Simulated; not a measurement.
Structure: AlP (h-MgO type), at its r2SCAN minimum. Around Al lie 5 P at 2.34–2.77 Å; around P lie 5 Al at 2.34–2.77 Å.

Space group P6_3/mmc (No. 194). a = 4.049 Å, b = 4.049 Å, c = 5.530 Å, α = 90.00°, β = 90.00°, γ = 120.00°
```
atom  site  symmetry       x       y       z
  Al    2c      -6m2  0.3333  0.6667  0.2500
   P    2d      -6m2  0.6667  0.3333  0.2500
```

3 runs of a plane-wave code on this cell differ in the functional (and in the settings that go with it). Levels are in eV from each run's valence top; v1 is the last filled band, c1 the first empty one.

Run A, mean stress -2.0 GPa (compression positive):
```tsv
point	v5	v3	v1	c1	c2	c3
Γ	-3.01	-1.44	-0.95	0.53	2.16	2.36
M	-5.29	-4.12	-2.01	-0.45	2.55	4.11
K	-5.62	-3.41	-3.18	1.99	3.67	3.67
A	-3.01	-2.32	-2.32	0.86	0.86	2.86
L	-6.94	-3.28	-1.46	1.34	1.34	2.32
H	-6.88	-4.73	-0.71	2.21	2.21	4.48
```

Run B, mean stress -0.1 GPa (compression positive):
```tsv
point	v5	v3	v1	c1	c2	c3
Γ	-3.58	-1.85	-0.54	0.38	2.91	2.91
M	-6.04	-4.79	-2.48	-0.05	3.17	4.62
K	-6.39	-4.00	-3.75	2.41	4.37	4.37
A	-3.50	-2.82	-2.82	1.38	1.38	3.43
L	-7.87	-3.87	-1.77	1.83	1.83	2.80
H	-7.81	-5.41	-1.03	2.70	2.70	5.11
```

Run C, mean stress +1.5 GPa (compression positive):
```tsv
point	v5	v3	v1	c1	c2	c3
Γ	-3.04	-1.46	-0.84	0.53	2.34	2.42
M	-5.27	-4.13	-2.03	-0.34	2.65	4.13
K	-5.61	-3.41	-3.19	2.08	3.73	3.73
A	-3.00	-2.35	-2.35	0.96	0.96	2.91
L	-6.92	-3.30	-1.45	1.44	1.44	2.39
H	-6.86	-4.71	-0.72	2.27	2.27	4.61
```

**Question.** Match the runs to LDA, PBE, HSE06.

**Answer.** A is LDA, B is HSE06, C is PBE. In order of the gap: LDA none (overlap 0.56), PBE none (overlap 0.53), HSE06 none (overlap 0.25) eV.

The cell comes from a prototype generator: it can be a known phase or a hypothetical one. Spin polarisation is off.

The program warns that its thresholds are loose for a hybrid's stress.

Where bands overlap, v1 and c1 are numbered by the electron count and aren't everywhere filled or empty.

Overlapping bands make a metal at that level, for which these meshes are coarse; small forces, stresses and energy differences are uncertain.

The meshes of the hybrids are coarse, so their gaps aren't converged to the digits shown.

Wall-clock times with 4 atoms in the input: LDA single point, 10 s; PBE band structure, 18 s; r2SCAN relaxation, 53 s; PBE relaxation, 83 s; HSE06 single point, 6.3 min. They ran on 2 threads (processor not recorded). Launch command: `dft run input.yaml --threads 2 --pin off --max-ram 2211MiB --backend cpu --events-out ev --progress --plain --runs-dir out`. The times give a sense of scale, and aren't a controlled comparison. The program was a development build.
